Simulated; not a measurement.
Lattice vibrations of AlInSbN at Γ

Computed with an electronic-structure code, DFT PBE, scalar-relativistic, plane waves, PAW. Plane waves to 420 eV; Γ-centred k mesh 14×10×8; Fermi-Dirac smearing of 0.15 eV. No spin polarisation. Phonons by linear response, acoustic sum rule imposed.

Relaxed structure:
```
CELL_PARAMETERS angstrom
3.25600 0.00000 0.00000
0.00000 4.34852 0.00000
0.00000 0.00000 6.04497
ATOMIC_POSITIONS crystal
Al 0.00000 0.00000 0.92049
In 0.50000 0.50000 0.62138
Sb 0.00000 0.50000 0.19237
N 0.50000 0.00000 0.76575
```

The cell was built by swapping an element in a database structure (itself possibly hypothetical) and relaxing; it need not be the stable form of this composition. In a metal, frequencies and elastic constants depend on the k mesh and the smearing, soft modes and shear constants most.

Optical modes at Γ; i marks an imaginary frequency:
| frequency (cm⁻¹) | degeneracy |
| --- | --- |
| 66 | 1 |
| 91 | 1 |
| 122 | 1 |
| 125 | 1 |
| 231 | 1 |
| 280 | 1 |
| 322 | 1 |
| 487 | 1 |
| 723 | 1 |

All 9 optical modes at Γ are real: no displacement of atoms at fixed cell lowers the energy to second order. Strains and modes at other wave vectors aren't tested by this run.

Cost: 1 run of about 16 core-minutes, on Intel Xeon Processor @ 2.50GHz (Skylake/Cascade Lake) (shared hosts).